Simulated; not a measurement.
Theory: DFT PBE, scalar-relativistic, plane waves, PAW. Settings: cutoff 420 eV, Γ-centred meshes spaced at most about 0.3 Å⁻¹ (2π included), Gaussian smearing. No spin polarisation.

Formation energies are uncorrected and refer to the elements' standard structures at the same level (N₂ as a molecule).

All energies are static (0 K, no zero-point motion). Only the structures computed here compete, so a lower one can exist. Kohn–Sham gaps at this level usually fall short of measured ones.

A search for Y3AlN4 gave 8 distinct relaxed structures. Coordination counts N atoms around Al and Y (those within 1.25 times the shortest such distance or 1.15 times the sum of covalent radii, 1.27 where that leaves under three). Cells relaxed within their symmetry can be saddle points.

Q: What is the best candidate for Y3AlN4?

A: The one with Y and Al ordered on rock salt sites, space group Pm (No. 6), reached from: a relaxed cell, shaken at random and relaxed again. It has a = 3.422 Å, b = 6.684 Å, c = 4.953 Å, β = 91.4°, 14.2 Å³/atom, a gap of 0.97 eV on the mesh. Around Y on a site of symmetry 1 lie 5 N at 2.35–2.46 Å, 1 N at 2.62 Å, 1 Al at 3.00 Å, 6 Y at 3.27–3.42 Å and 1 Al at 3.34 Å; Y on a site of symmetry m has 6 N at 2.37–2.54 Å; Al is surrounded by 3 N at 1.89–1.90 Å, 2 Y at 3.00 Å, 2 N at 3.02 Å, 1 N at 3.20 Å, 4 Y at 3.34–3.43 Å, 2 Al at 3.42 Å and 1 N at 3.43 Å; around N on a site of symmetry m lie 6 Y at 2.37–2.54 Å; 2 more sites not described. Its energy over the elements is −1.399 eV/atom. A negative formation energy is needed for stability but isn't enough: competing phases decide. An observed structure of this formula, if there is one, may be missing.

```yaml
crystal:
  lattice:
    - [3.42235, 0.00000, 0.00000]
    - [0.00000, 6.68377, 0.00000]
    - [-0.12395, 0.00000, 4.95168]
  atoms:
    - { symbol: Y, position: [0.49676, 0.74456, 0.48647] }
    - { symbol: Y, position: [0.96416, 0.00000, 0.99011] }
    - { symbol: Y, position: [0.49676, 0.25544, 0.48647] }
    - { symbol: Al, position: [0.17345, 0.50000, 0.93729] }
    - { symbol: N, position: [0.97856, 0.00000, 0.50356] }
    - { symbol: N, position: [0.44093, 0.25615, 0.01326] }
    - { symbol: N, position: [0.00850, 0.50000, 0.56957] }
    - { symbol: N, position: [0.44093, 0.74386, 0.01326] }
```

Q: How much higher is the Pmmm structure with 13.4 Å³/atom and coordination Y 6, Al 6 (reached from: Y and Al ordered on rock salt sites)?

A: 50 meV/atom. Its gap on the mesh is 0.43 eV.

Q: How much higher is the P-43m structure with 16.2 Å³/atom and coordination Y 4, Al 4 (reached from: Y and Al ordered on zinc blende sites)?

A: 130 meV/atom. Its gap on the mesh is 0.70 eV.
